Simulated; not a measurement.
LuSe in the rocksalt structure

Level of theory: DFT, PBE with spin–orbit coupling, two-component spinors; plane waves to 420 eV with PAW datasets, Γ-centred 10×10×10 mesh, 0.05 eV Gaussian smearing. The datasets are the program's generated set soft_2.

```
Lu Se
1.0
     0.00000    2.81729    2.81729
     2.81729    0.00000    2.81729
     2.81729    2.81729    0.00000
Lu Se
1 1
Direct
  0.50000 0.50000 0.50000
  0.00000 0.00000 0.00000
```

The start was a prototype's sites filled with these elements; the Crystallography Open Database holds the compound in this structure.

Problem. Which orbitals carry the states at the Fermi level, and how many states are there?

Solution. Within 0.1 eV of it: Lu 5d 83 %, Se 4p 8 % (shares among the projected shells). The density of states at the Fermi level is about 0.99 states/eV per cell, averaged over 0.3 eV.

Density of states (tetrahedra, averaged over 0.4 eV; states/eV per cell of 2 atoms; energy in eV from the Fermi level; projections on Löwdin-orthogonalised atomic orbitals, summed over sites):

| E | total | Lu 5d | Lu 4f j=7/2 | Se 4p | Lu 6s | Lu 4f j=5/2 |
| --- | --- | --- | --- | --- | --- | --- |
| -6.45 | 1.8 | 0.3 | 0.1 | 1.1 | 0.2 | 0.1 |
| -6.05 | 1.0 | 0.1 | 0.2 | 0.7 | 0.1 | 0.0 |
| -5.65 | 17.4 | 0.3 | 15.5 | 1.5 | 0.0 | 0.0 |
| -5.25 | 5.1 | 0.4 | 3.4 | 1.2 | 0.0 | 0.0 |
| -4.85 | 4.1 | 0.9 | 0.6 | 2.5 | 0.0 | 0.0 |
| -4.45 | 2.1 | 0.4 | 0.2 | 1.4 | 0.0 | 0.0 |
| -4.05 | 1.0 | 0.2 | 0.1 | 0.8 | 0.0 | 0.0 |
| -3.65 | 0.4 | 0.1 | 0.0 | 0.3 | 0.0 | 0.0 |
| -3.25 | 0.1 | 0.0 | 0.0 | 0.1 | 0.0 | 0.0 |
| -2.85 | 0.0 | 0.0 | 0.0 | 0.0 | 0.0 | 0.0 |
| -2.45 | 0.0 | 0.0 | 0.0 | 0.0 | 0.0 | 0.0 |
| -2.05 | 0.1 | 0.1 | 0.0 | 0.0 | 0.0 | 0.0 |
| -1.65 | 0.2 | 0.2 | 0.0 | 0.0 | 0.0 | 0.0 |
| -1.25 | 0.4 | 0.3 | 0.0 | 0.0 | 0.0 | 0.0 |
| -0.85 | 0.5 | 0.4 | 0.0 | 0.0 | 0.0 | 0.0 |
| -0.45 | 0.7 | 0.6 | 0.0 | 0.1 | 0.0 | 0.0 |
| -0.05 | 1.0 | 0.8 | 0.0 | 0.1 | 0.1 | 0.0 |
| 0.35 | 1.1 | 0.8 | 0.0 | 0.1 | 0.1 | 0.0 |
| 0.75 | 1.3 | 1.0 | 0.0 | 0.1 | 0.1 | 0.0 |
| 1.15 | 1.6 | 1.1 | 0.0 | 0.1 | 0.2 | 0.0 |
| 1.55 | 2.3 | 1.5 | 0.0 | 0.1 | 0.5 | 0.0 |
| 1.95 | 2.7 | 1.8 | 0.0 | 0.2 | 0.4 | 0.0 |
| 2.35 | 2.9 | 2.1 | 0.0 | 0.2 | 0.4 | 0.0 |
| 2.75 | 2.7 | 2.0 | 0.0 | 0.2 | 0.2 | 0.0 |
| 3.15 | 3.1 | 2.2 | 0.0 | 0.4 | 0.1 | 0.0 |
| 3.55 | 2.9 | 1.8 | 0.0 | 0.3 | 0.1 | 0.0 |
| 3.95 | 1.9 | 0.9 | 0.0 | 0.2 | 0.1 | 0.0 |

The calculation's cell holds 41 valence electrons, an odd number. Without magnetic order each Kramers pair of bands takes two, so one stays part-filled and the crystal must be a metal. (Only strong correlation, outside this picture, could make a Mott insulator of it.) A formal count (Lu³⁺, Se²⁻) leaves 1 electron a formula unit beyond the anions' closed shells. It goes into the bands above the anion p states, which fits the metal found.

Cost: a run of the calculation behind this (2 atoms in its input, 2 SCF iterations) took 69 s of wall time on 4 threads of AMD EPYC (Zen 3), with a peak memory of 0.86 GiB. Command: `dft run input.yaml --threads 4 --pin off --max-ram 8192MiB --backend cpu --events-out ev --progress --plain --runs-dir out`. The host was shared, and the program was a development build.
